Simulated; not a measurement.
Here is an unrelaxed guess for Ti₂RuO₆.

```yaml
crystal:
  lattice:
    - [3.96418, -2.28872, 0.00000]
    - [3.96418, 2.28872, 0.00000]
    - [0.00000, 0.00000, 5.30588]
  atoms:
    - { symbol: Ti, position: [0.45300, 0.00000, 0.16667] }
    - { symbol: Ti, position: [0.00000, 0.54700, 0.83333] }
    - { symbol: Ru, position: [0.54700, 0.45300, 0.50000] }
    - { symbol: O, position: [0.10500, 0.30300, 0.04833] }
    - { symbol: O, position: [0.59200, 0.10500, 0.38167] }
    - { symbol: O, position: [0.30300, 0.59200, 0.71500] }
    - { symbol: O, position: [0.89500, 0.40800, 0.61833] }
    - { symbol: O, position: [0.40800, 0.69700, 0.28500] }
    - { symbol: O, position: [0.69700, 0.89500, 0.95167] }
```

Level of theory: DFT PBE, scalar-relativistic, plane waves, PAW. Plane waves to 420 eV, a k mesh through Γ of 6×6×4 on the computed 9-atom cell and Gaussian smearing (0.10 eV); collinear spin from starting moments 1.0 1.0 1.0 0.0 0.0 0.0 0.0 0.0 0.0 μB.

Energies over the elements count from the elements' standard structures at the same level (O₂ as a molecule), with no fitted energy shifts.

Problem. What does a single point on this coarse mesh give?

Solution. The pressure is 176.2 GPa (the mean over three directions, positive in compression), the largest force is 18.89 eV/Å, and the energy is +0.55 eV/atom against the elements. The shortest distance is 1.50 Å, so close that the PAW spheres overlap strongly and these values are rough.

Problem. How much does it gain on relaxing, and where does it end?

Solution. Relaxing gains about 2.6 eV/atom in 38 ionic steps and ends at −2.094 eV/atom on the finer mesh. The symmetry stays C2 (No. 5). The volume per atom grows by 82.8 %, from 10.7 to 19.6 Å³. The shortest distance goes from 1.50 Å (Ru–O and Ti–O) to 1.81 Å (Ti–O). Conventional cell: a = 9.699 Å, b = 5.756 Å, c = 6.309 Å, β = 91.6°. Around Ti lie 4 O at 1.81–1.84 Å; Ru is surrounded by 4 O at 1.85–1.86 Å; O on its first site is surrounded by 2 Ti at 1.81–1.84 Å; 2 more sites not described.

The last run used an 8×8×6 mesh (in the run's order of axes) for its 9-atom cell and Gaussian smearing of 0.01 eV. The relaxation can't lower the symmetry of the start. A structure relaxed within its symmetry needn't be a true minimum.

Wall-clock times with 9 atoms in the input, where recorded: PBE single point, 21 s; PBE cell relaxation (2 runs), 3.5 to 8.1 min each. They ran on 4 threads of Arm Neoverse V2. Launch command: `dft run input.yaml --threads 4 --pin off --max-ram 8192MiB --backend cpu --events-out ev --progress --plain --runs-dir out`. The times give a sense of scale, and aren't a controlled comparison. The hosts were shared with other jobs. The program was a development build.
